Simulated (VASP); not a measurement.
**Ge5I: work function with PBEsol**

Ge5I, a slab with vacuum:

```xyz
12
Lattice="4.0125 0.0000 0.0000 -2.0063 3.4750 0.0000 0.0000 0.0000 33.0239" Properties=species:S:1:pos:R:3 pbc="T T T"
Ge    0.0000    0.0000    9.5579
Ge    2.0063    1.1583   10.3524
Ge    2.0063    1.1583   12.8144
Ge    0.0000    2.3166   13.6401
Ge    0.0000    2.3166   16.1023
Ge    0.0000    0.0000   16.9217
Ge    0.0000    0.0000   19.3839
Ge    2.0063    1.1583   20.2096
Ge    2.0063    1.1583   22.6715
Ge    0.0000    2.3166   23.4661
I     0.0000    2.3166   25.9905
I     4.0125    0.0000    7.0334
```

The cell was built by a generator and needn't be a form met in nature.

```yaml
Program: VASP 6.6.1
Task: work function
Functional: PBEsol
Potentials_or_basis: VASP PAW PBE potentials, release 64 (Ge_d, I)
Cutoff: 520 eV
k_mesh: 7 × 7 × 1
Occupations: gaussian, width 0.03 eV
Spin: no spin polarisation
Dipole_correction: yes
Further_INCAR_settings: ALGO = Fast; EDIFF = 1e-07
```

```
Largest force                   : 0.010 eV/Å
Band gap on the k mesh          : none (metal or under the smearing width)
Work function of the upper face : 4.69 eV
Work function of the lower face : 4.70 eV
```

Forces in eV/Å, atoms in the order of the input:
```
Ge   0.000  0.000  0.008
Ge   0.000  0.000  0.008
Ge   0.000  0.000  0.010
Ge   0.000  0.000  0.006
Ge   0.000  0.000 -0.005
Ge   0.000  0.000  0.005
Ge   0.000  0.000 -0.006
Ge   0.000  0.000 -0.010
Ge   0.000  0.000 -0.008
Ge   0.000  0.000 -0.008
I    0.000  0.000 -0.008
I    0.000  0.000  0.008
```

Levels at points of the mesh, in eV from the Fermi level:
```
           k point  band 75  band 76  band 77  band 78  band 79  band 80
(0.00, 0.00, 0.00)    -0.08    -0.08     0.01     0.01     0.02     0.16
```

It took 5.9 min on 4 MPI ranks on Intel(R) Xeon(R) Platinum 8488C (Sapphire Rapids), on a shared host, peak memory 0.64 GiB a rank.

Caveat: the PAW data sets were made with another functional, which shifts forces and pressure a little. Spin-orbit coupling is left out, which matters for the levels of I.
